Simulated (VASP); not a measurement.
# Nb: relaxation of the cell

Nb, Im-3m (no. 229), 1 atom in the cell. AM05; PAW potentials Nb_sv_GW (PBE set).

What the run is for: choice of potentials; Relaxation passes: 2.

## Input

INCAR.step1:
```
GGA      = AM             # functional
ISMEAR   = 1              # smearing method
SIGMA    = 0.1            # smearing width, eV
LWAVE    = F              # write WAVECAR
LCHARG   = F              # write CHGCAR
NSW      = 60             # ionic steps
PREC     = Accurate       # precision mode
LASPH    = T              # aspherical terms in the spheres
LREAL    = F              # projectors in reciprocal space
ALGO     = Normal         # electronic algorithm
EDIFF    = 1E-7           # SCF threshold, eV
NELM     = 120            # most SCF steps
GGA_COMPAT= F            
IBRION   = 2              # ionic algorithm
ISIF     = 3              # what is computed and relaxed
EDIFFG   = -0.005         # ionic threshold
NELMIN   = 4            
ENCUT    = 540            # plane-wave cutoff, eV
```

INCAR.step3, as INCAR.step1 but for:
```
- NSW = 60
- IBRION = 2
- ISIF = 3
- EDIFFG = -0.005
- NELMIN = 4
+ ISIF = 2
```

KPOINTS:
```
k-points
0
Gamma
  14 14 14
```

POSCAR.step1:
```
Nb
1.0
   -1.6639500000      1.6639500000      1.6639500000
    1.6639500000     -1.6639500000      1.6639500000
    1.6639500000      1.6639500000     -1.6639500000
Nb
1
Direct
    0.0000000000      0.0000000000      0.0000000000
```

Commands (each step's output is kept before the next begins):
```
cat potpaw_PBE.64/Nb_sv_GW/POTCAR > POTCAR
cp INCAR.step1 INCAR
cp POSCAR.step1 POSCAR
mpirun -np 1 vasp_std > vasp.out
cp CONTCAR POSCAR
mpirun -np 1 vasp_std > vasp.out
cp CONTCAR POSCAR
cp INCAR.step3 INCAR
mpirun -np 1 vasp_std > vasp.out
```

## Result

- Volume (A^3): 17.370
- Pressure left (GPa): 0.00
- Ionic steps: 7
- SCF steps in all: 80

Ionic steps, the passes one after another, each with its plane waves set up anew:

| Step | Energy (eV) | Volume (A^3/atom) | Pressure (GPa) | SCF steps |
|---|---|---|---|---|
| 1 | -11.93612 | 18.4281 | -9.47 | 12 |
| 2 | -11.85503 | 15.6735 | 22.97 | 11 |
| 3 | -11.96813 | 17.4218 | -0.36 | 10 |
| 4 | -11.96817 | 17.3911 | -0.04 | 7 |
| 5 | -11.96220 | 17.3911 | -0.21 | 13 |
| 6 | -11.96217 | 17.3344 | 0.38 | 7 |
| 7 | -11.96222 | 17.3703 | 0.00 | 7 |

The volume after each pass is 17.3911, 17.3702 A^3/atom.

VASP 6.6.1 took 82 s on 1 core (Intel Xeon 6975P-C (Granite Rapids)), a shared host.
